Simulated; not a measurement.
Cs$_{2}$P$_{2}$H$_{4}$O$_{7}$: reading a single point

```xyz
15
Lattice="0.0393 5.5479 3.5100 -0.0120 -5.5457 3.5067 5.2143 0.0248 -3.4879" Properties=species:S:1:pos:R:3 pbc="T T T"
O     0.3023    1.2561    0.9428
O     4.9576    4.3026    0.9593
O     2.3439    4.0426    2.7271
P     5.2209    0.0292    3.5385
P     2.6387    2.8059    1.7811
H     4.7680   -3.5156    0.9926
H     0.4419   -2.0031    0.9887
H     3.0565   -0.7401   -0.7576
H     2.1853    0.7665    2.7375
Cs    5.2207    0.0278    0.1360
Cs    2.6034   -2.7585    1.8820
O     1.2527    5.2182    2.7371
O     4.0496    0.3392    2.7285
O     1.4241    2.4769    0.9806
O     3.8247    3.1054    0.9851
```

Method: PBE, no spin polarisation; PAW, plane waves to 420 eV, 4×4×4 (shifted by 0.5, 0, 0 steps) mesh, fermi-dirac occupations (width 0.1 eV), atoms fixed.

**Formation energy.** -0.42 eV an atom against the elements' usual phases (free molecules for gases, crystals otherwise, with no correction for O₂ or N₂), so it is bound against them; other compounds may still compete. Relaxing would lower it.
**Stress.** The pressure is 26.2 GPa (compression positive), so with the atoms held at these fractions the cell would first expand; the forces are large, so a full relaxation may end otherwise. The principal stresses 12.0, 23.6, 43.1 GPa differ, so its shape would change too.
**Band edges.** Within 0.7 eV of the edges, the states project mainly on O p (63 %) and H s (14 %) below the gap and on H s (26 %) and O p (25 %) above it.
**Electronic structure.** The gap on the k mesh is 1.11 eV; the mesh may miss the band edges, so the true gap of this level can be smaller.
**Forces.** The largest is on O12: 11.18 eV/Å, components (-6.16, 9.28, -0.95). It makes 54° with the line to a nearest neighbour, P4 at 1.50 Å.

Origin: a cell with a point defect, so it need not be a known compound. Caveats: an odd or shifted mesh can miss the band edges, so this level's true gap may be smaller; atoms or cell far from equilibrium.

Run time: the run behind this (15 atoms in its input) needed 23 s of wall time on 2 threads (processor not recorded). The program was a development build.
